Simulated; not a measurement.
Computed with DFT PBE, scalar-relativistic, plane waves, PAW. All cells share a 420 eV cutoff and Γ-centred k meshes spaced about 0.3 Å⁻¹ or finer (0.25 for metals, 2π included). No spin polarisation.

Relaxed structures of YLuO, with energies over the first row. Coordination counts O atoms around Lu and Y (those within 1.25 times the shortest such distance or 1.15 times the sum of covalent radii; a plus sign parts nearer from farther groups; the shortest distance is added where it is long for a bond).

| # | form | sites | V (Å³/atom) | coordination | ΔE (meV/atom) |
| --- | --- | --- | --- | --- | --- |
| 1 | P-3m1 | Y 2d; Lu 2d; O 2d | 23.0 | Y 1 from 3.6 Å, Lu 3+1 | 0 |
| 2 | P-3m1 | Y 2d; Lu 2d; O 2d | 23.3 | Y 3+1, Lu 1 from 3.6 Å | 4 |
| 3 | Pmma | Y 2e; Lu 2f; O 2e | 21.8 | Y 1+2, Lu 2 | 9 |
| 4 | P4/mmm | Y 1a; Lu 1d; O 1c | 19.1 | Y 4, Lu 2 | 32 |
| 5 | P6_3/mmc | Y 2a; Lu 2c; O 2b | 22.3 | Y 2, Lu 3 | 66 |

A further structure, relaxed alike:

```cif
data_structure
_symmetry_space_group_name_H-M 'P4/nmm:1'
_symmetry_Int_Tables_number 129
_cell_length_a 4.5425
_cell_length_b 4.5425
_cell_length_c 6.3370
_cell_angle_alpha 90.000
_cell_angle_beta 90.000
_cell_angle_gamma 90.000
_cell_volume 130.76
loop_
_atom_site_label
_atom_site_type_symbol
_atom_site_symmetry_multiplicity
_atom_site_Wyckoff_symbol
_atom_site_fract_x
_atom_site_fract_y
_atom_site_fract_z
_atom_site_occupancy
Y1 Y 2 a 0.00000 0.00000 0.00000 1
Lu1 Lu 2 c 0.00000 0.50000 0.56806 1
O1 O 2 c 0.00000 0.50000 0.90713 1
```

Q: Place it among the others.

A: It falls between rows 4 and 5, 51 meV/atom above row 1, with space group P4/nmm (No. 129) and 21.8 Å³/atom. Counting O atoms around Lu and Y, this cell has Y 4, Lu 1 and row 1 has Y 1 from 3.6 Å, Lu 3+1. Around Y lie 4 O at 2.35 Å, 4 Y at 3.21 Å and 4 Lu at 3.56 Å; Lu is surrounded by 1 O at 2.15 Å, 4 Lu at 3.33 Å and 4 Y at 3.56 Å; O is surrounded by 1 Lu at 2.15 Å and 4 Y at 2.35 Å.

For metals, differences of a few meV/atom aren't resolved. With atoms moved at random, row 1 came back. Row 2, row 3, row 4, row 5 and the further cell had no clear such test and can be saddle points.

Wall-clock times, where recorded: PBE cell relaxation (6 runs, 3 to 6 atoms), 37 s to 6.4 min each on one thread; PBE phonon run, 14 min on 3 threads. They ran on Intel Xeon at 2.7 GHz. Launch command of the longest: `dft run input.yaml --threads 3 --pin off --max-ram 7680MiB --backend cpu --events-out ev --progress --plain --runs-dir out`. Each time covers all that its run computed. The hosts were shared, and the program was a development build.
